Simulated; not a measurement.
Structure: Al₂BP₃ as one 6-atom ordering (I-4m2) on the zincblende lattice, at its r2SCAN minimum. The symmetry is I-4m2 (No. 119, tetragonal); a = 3.612 Å, c = 16.035 Å in the conventional setting, 17.43 Å³ an atom. B is surrounded by 4 P at 2.10 Å; P is surrounded by 2 B at 2.10 Å and 2 Al at 2.33 Å; Al is surrounded by 4 P at 2.32–2.33 Å; P is surrounded by 4 Al at 2.32 Å.

```yaml
crystal:
  lattice:
    - [-1.80583, 1.80583, 8.01735]
    - [1.80583, -1.80583, 8.01735]
    - [1.80583, 1.80583, -8.01735]
  atoms:
    - { symbol: B, position: [0.00000, 0.00000, 0.00000] }
    - { symbol: P, position: [0.43260, 0.93260, 0.50000] }
    - { symbol: Al, position: [0.34051, 0.34051, 0.00000] }
    - { symbol: P, position: [0.75000, 0.25000, 0.50000] }
    - { symbol: Al, position: [0.65949, 0.65949, 0.00000] }
    - { symbol: P, position: [0.06740, 0.56740, 0.50000] }
```

4 runs of a PAW code on this cell differ in the functional (and in the settings that go with it). Levels are in eV from each run's valence top; v1 is the last filled band, c1 the first empty one.

Run A, mean stress -0.5 GPa (compression positive):

| point | v2 | v1 | c1 | c2 |
| --- | --- | --- | --- | --- |
| Γ | 0.00 | 0.00 | 1.85 | 1.97 |
| X | -3.28 | -3.15 | 1.71 | 2.45 |
| P | -3.35 | -3.27 | 1.98 | 2.72 |
| N | -0.80 | -0.72 | 2.53 | 4.04 |
| M | -0.54 | -0.54 | 1.63 | 2.13 |
| S | -0.83 | -0.68 | 2.56 | 3.99 |

Run B, mean stress +1.2 GPa (compression positive):

| point | v2 | v1 | c1 | c2 |
| --- | --- | --- | --- | --- |
| Γ | 0.00 | 0.00 | 1.09 | 1.23 |
| X | -3.02 | -2.86 | 1.04 | 1.71 |
| P | -3.09 | -2.97 | 1.30 | 1.99 |
| N | -0.71 | -0.65 | 1.71 | 3.12 |
| M | -0.51 | -0.51 | 0.91 | 1.38 |
| S | -0.74 | -0.61 | 1.74 | 3.12 |

Run C, mean stress 0.0 GPa (compression positive):

| point | v2 | v1 | c1 | c2 |
| --- | --- | --- | --- | --- |
| Γ | 0.00 | 0.00 | 1.35 | 1.45 |
| X | -3.17 | -3.00 | 1.33 | 2.01 |
| P | -3.24 | -3.11 | 1.59 | 2.31 |
| N | -0.75 | -0.69 | 2.00 | 3.52 |
| M | -0.53 | -0.53 | 1.17 | 1.60 |
| S | -0.79 | -0.65 | 2.02 | 3.58 |

Run D, mean stress -0.7 GPa (compression positive):

| point | v2 | v1 | c1 | c2 |
| --- | --- | --- | --- | --- |
| Γ | 0.00 | 0.00 | 2.53 | 2.66 |
| X | -3.31 | -3.19 | 2.39 | 3.14 |
| P | -3.39 | -3.31 | 2.66 | 3.41 |
| N | -0.81 | -0.74 | 3.22 | 4.74 |
| M | -0.55 | -0.55 | 2.31 | 2.82 |
| S | -0.85 | -0.70 | 3.25 | 4.68 |

Q: Match the runs to PBE, r2SCAN, HSE06, PBE0.

A: A is HSE06, B is PBE, C is r2SCAN, D is PBE0. In order of the gap: PBE 0.91, r2SCAN 1.17, HSE06 1.63, PBE0 2.31 eV. The stress vanishes for r2SCAN, which relaxed the cell.

Spin-unpolarised throughout. Whether this structure exists isn't addressed.

The stress of a hybrid is loosely converged in these runs.

Wall times with 6 atoms in the input: PBE band structure, 3 s; r2SCAN single point, 7.4 s; PBE relaxation, 14 s; r2SCAN relaxation, 24 s; PBE0 single point, 96 s; HSE06 single point, 1.8 min. They ran on 4 threads of AMD EPYC 9R45 (Zen 5). Launch command: `dft run input.yaml --threads 4 --pin off --max-ram 6451MiB --backend cpu --events-out ev --progress --plain --runs-dir out`. This isn't a like-for-like benchmark. The hosts were shared, so the times are rough. The program was a development build.
